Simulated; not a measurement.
Below is a relaxed structure of In2PtSe5. The cell was found from a proposed guess, not taken from experiment.

These are results of an electronic-structure code, DFT PBE, scalar-relativistic, plane waves, PAW, not measurements. Cutoff 420 eV, Γ-centred mesh, Gaussian smearing, no spin polarisation.

```yaml
crystal:
  lattice:
    - [2.69987, -6.78316, 0.00000]
    - [2.69987, 6.78316, 0.00000]
    - [0.00000, 0.00000, 12.33981]
  atoms:
    - { symbol: In, position: [0.84120, 0.15880, 0.43806] }
    - { symbol: In, position: [0.84120, 0.15880, 0.06194] }
    - { symbol: In, position: [0.15880, 0.84120, 0.93806] }
    - { symbol: In, position: [0.15880, 0.84120, 0.56194] }
    - { symbol: Pt, position: [0.19018, 0.80982, 0.25000] }
    - { symbol: Pt, position: [0.80982, 0.19018, 0.75000] }
    - { symbol: Se, position: [0.05355, 0.94645, 0.38266] }
    - { symbol: Se, position: [0.05355, 0.94645, 0.11734] }
    - { symbol: Se, position: [0.31307, 0.68693, 0.40243] }
    - { symbol: Se, position: [0.31307, 0.68693, 0.09757] }
    - { symbol: Se, position: [0.94645, 0.05355, 0.88266] }
    - { symbol: Se, position: [0.94645, 0.05355, 0.61734] }
    - { symbol: Se, position: [0.68693, 0.31307, 0.90243] }
    - { symbol: Se, position: [0.68693, 0.31307, 0.59757] }
    - { symbol: Se, position: [0.72539, 0.27461, 0.25000] }
    - { symbol: Se, position: [0.27461, 0.72539, 0.75000] }
```

The zero of energy is the elements' standard structures at the same level; no fitted shifts are applied.

(1) Find its symmetry and describe it.

(2) How far does it lie from the elements in energy?

(3) Is it a metal?

Answers

(1) Cmcm (No. 63). Conventional cell: a = 5.400 Å, b = 13.566 Å, c = 12.340 Å. In has 6 Se at 2.63–2.96 Å; Pt is surrounded by 4 Se at 2.47–2.51 Å and 2 Se at 2.74 Å; around Se on a site of symmetry m lie 1 Pt at 2.47 Å, 1 In at 2.63 Å and 1 In at 2.96 Å; Se on a second site of symmetry m is surrounded by 1 Pt at 2.51 Å and 3 In at 2.76–2.87 Å; 1 more site not described.

(2) −0.29 eV/atom.

(3) Yes, bands cross the Fermi level on the 6×6×4 mesh.

The last run used a 6×6×4 mesh (in the run's order of axes) for its 16-atom cell and Gaussian smearing of 0.10 eV. These runs have no spin–orbit coupling, which can matter for Pt. The cell is a metal run without spin; a magnetic state may lie lower. The reference form of Se is held partly by dispersion forces, which this level lacks. Symmetry constrained the relaxation, so the result can be a saddle point. Another cell of the same search, in P3m1, lies 146 meV/atom lower, so this cell isn't the stable form at this level.

Wall time of the runs, where recorded: PBE single point (2 runs, 16 atoms), 2.3 min each; PBE cell relaxation (3 runs, 8 to 16 atoms), 1.7 to 10 min each. They ran on one thread of Intel Xeon 6975P-C (Granite Rapids). Launch command: `dft run input.yaml --threads 1 --pin off --max-ram 2560MiB --backend cpu --events-out ev --progress --plain --runs-dir out`. Each time covers all that its run computed. The hosts were shared with other jobs. The program was a development build.
